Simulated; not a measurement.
Input

```yaml
crystal:
  lattice:
    - [0.0, 3.0529549985, 3.0529549985]
    - [3.0529549985, 0.0, 3.0529549985]
    - [3.0529549985, 3.0529549985, 0.0]
  atoms:
    - { symbol: Ta, position: [0.125, 0.125, 0.125] }
    - { symbol: Ta, position: [0.875, 0.875, 0.875] }
hamiltonian:
  xc: pbe
  pseudopotentials:
    kind: paw
    paw:
      Ta: "pseudopotentials/Ta.paw"
basis:
  ecutwfc: 420
  fft_grid_basis: typed
kpoints:
  mp_grid: { grid: [15, 15, 15], shift: [0, 0, 0] }
magnetization:
  spin_polarized: false
scf:
  occupations: { method: fermi_dirac, width: 0.1 }
output:
  write_density: true
  write_potential: true
  elf: true
  volumetric_format: npy
```

and its output:

```
Engine: dft, x86_64-unknown-linux-gnu
Pseudopotentials: kind: paw
Pseudopotential: Ta, paw, valence charge 13, recommended cutoff 420 eV (normal) 
Functional definition: PBE
  parameter kappa = 0.804
  parameter beta = 0.06672455060314922
  exchange = pbe_x(kappa = kappa, mu = beta*pi^2/3)
  correlation = pbe_c(beta = beta)
Crystal: 2 atoms, lattice volume = 56.910 Å³
Basis set: ecut = 420 eV, 1139 PW (Γ)
Bands: 17, of which v1, the nominal top of the filled ones, is band 13 counted from 1 (12 counted from 0)
Symmetry: 48 space group operations
Space group: Fd-3m (ITA 227), of the structure as read, at distance tolerance 3.8e-5 Å
k-points: 120 of 3375
Non-local potential: Ta, projectors of the file, l = 0: 3, l = 1: 2, l = 2: 2, l = 3: 1
PAW form: soft (Blöchl's): semilocal exchange-correlation on the pseudo side does not see the compensation charge
PAW one-centre angular grid: Ta, 590 points (default); XC on 64 Gauss nodes
Initial density: superposition of atomic densities (neutral atoms: chi_scale 0, normalization atom), corrected by the library's trained network
Initial wavefunctions: pseudopotential atomic-orbital guess
Functional: x = pbe(κ = 0.804, μ = 0.2195149727645171), c = pbe(β = 0.06672455060314922)
SCF iter   1: F=—  HF=-19858.776495 eV  |F-HF|=—  |Δ(HF+E_count)|=         —  Δρ=6.43e-3  dr2=2.26e-2  ethr=1.77e-3  ⟨swp⟩=5.0  Hψ=10000  notcnv=0
SCF iter   2: F=—  HF=-19858.774688 eV  |F-HF|=—  |Δ(HF+E_count)|=   1.81e-3  Δρ=3.61e-3  dr2=7.98e-3  ethr=8.67e-5  ⟨swp⟩=1.1  Hψ=3011  notcnv=0
SCF iter   3: F=—  HF=-19858.774326 eV  |F-HF|=—  |Δ(HF+E_count)|=   3.62e-4  Δρ=5.52e-4  dr2=2.61e-4  ethr=3.07e-5  ⟨swp⟩=2.0  Hψ=2593  notcnv=0
SCF iter   4: F=—  HF=-19858.774407 eV  |F-HF|=—  |Δ(HF+E_count)|=   8.16e-5  Δρ=1.82e-4  dr2=1.92e-5  ethr=1.00e-6  ⟨swp⟩=2.0  Hψ=2544  notcnv=0
SCF iter   5: F=—  HF=-19858.774424 eV  |F-HF|=—  |Δ(HF+E_count)|=   1.68e-5  Δρ=2.75e-5  dr2=3.12e-7  ethr=7.38e-8  ⟨swp⟩=2.1  Hψ=2611  notcnv=0
SCF iter   6: F=-19858.774424 eV  HF=-19858.774424 eV  |F-HF|=5.41e-9  |Δ(HF+E_count)|=   3.56e-7  Δρ=3.20e-6  dr2=3.49e-9  ethr=3.85e-10  ⟨swp⟩=3.7  Hψ=6139  notcnv=0
SCF 1 converged in 6 iterations: F = -19858.774424 eV  dr2 = 3.49e-9
SCF converged after 6 iterations
Free energy (F): -19858.774424 eV
Harris-Foulkes:  -19858.774424 eV  (|F-HF|=5.41e-9)
Internal energy: -19858.643007 eV  (E = F + TS)
E sigma→0 (E₀):  -19858.708716 eV
Entropy (-TS):   -0.131417 eV (-65.709 meV/atom)
Fermi energy:    10.336136 eV
--- Per-component energies (eV) ---
  E_band       = -417.884291
  E_kinetic    = 726.020466
  E_local      = -1942.570211  (includes V_loc(G=0)·N_el)
  E_nonlocal   = 34.378969
  E_hartree    = 694.936443
  E_xc         = -431.494441
  E_vxc        = -400.959925  (∫ρ·V_xc dr)
  E_paw        = -16792.980006  (= ΣΔE_a)
  E_vpaw       = -224.627674  (= ΣTr[D̂ρ^β])
  E_aug_tail   = 0.000298  (compensation charges beyond the density's cutoff)
  E_ewald      = -2146.934524
  E_smearing   = -0.131417  (= −TS)
  E_closure    = 0.000000  (closes the sum)
  Σ components = -19858.774424   (vs F -19858.774424, Δ=0.00e0)
--- Band table (eV; the first three rows and the last of 120) ---
  k-point 0: bands = ["-56.9132", "-56.6546", "-23.7658", "-23.7658", "-23.7658", "-22.9700", "-22.9700", "-22.9700", "4.7658", "9.3763", "9.3763", "10.0381", "10.0381", "10.0381", "12.3371", "12.3371", "12.3371"]
  k-point 1: bands = ["-56.9111", "-56.6567", "-23.7700", "-23.7700", "-23.7652", "-22.9712", "-22.9656", "-22.9656", "4.8366", "9.3260", "9.3260", "10.0234", "10.1245", "10.1245", "12.1975", "12.3256", "12.3256"]
  k-point 2: bands = ["-56.9051", "-56.6630", "-23.7815", "-23.7815", "-23.7633", "-22.9745", "-22.9534", "-22.9534", "5.0448", "9.2392", "9.2392", "9.9853", "10.3010", "10.3010", "11.8237", "12.3115", "12.3115"]
  k-point 119: bands = ["-56.7940", "-56.7759", "-23.9488", "-23.9341", "-23.4157", "-23.3325", "-22.7947", "-22.7814", "8.3621", "8.4560", "8.9221", "9.2757", "10.6626", "11.2027", "11.2425", "11.3088", "14.4429"]
```

Command:

```sh
dft run input.yaml --threads 1 --pin off --max-ram 3584MiB --backend cpu --events-out ev --progress --plain --runs-dir out
```

On 1 thread of Intel(R) Xeon(R) Platinum 8259CL CPU @ 2.50GHz (Skylake/Cascade Lake) (shared host) this took about 8.8 s of wall time and 7.8 s of CPU time.
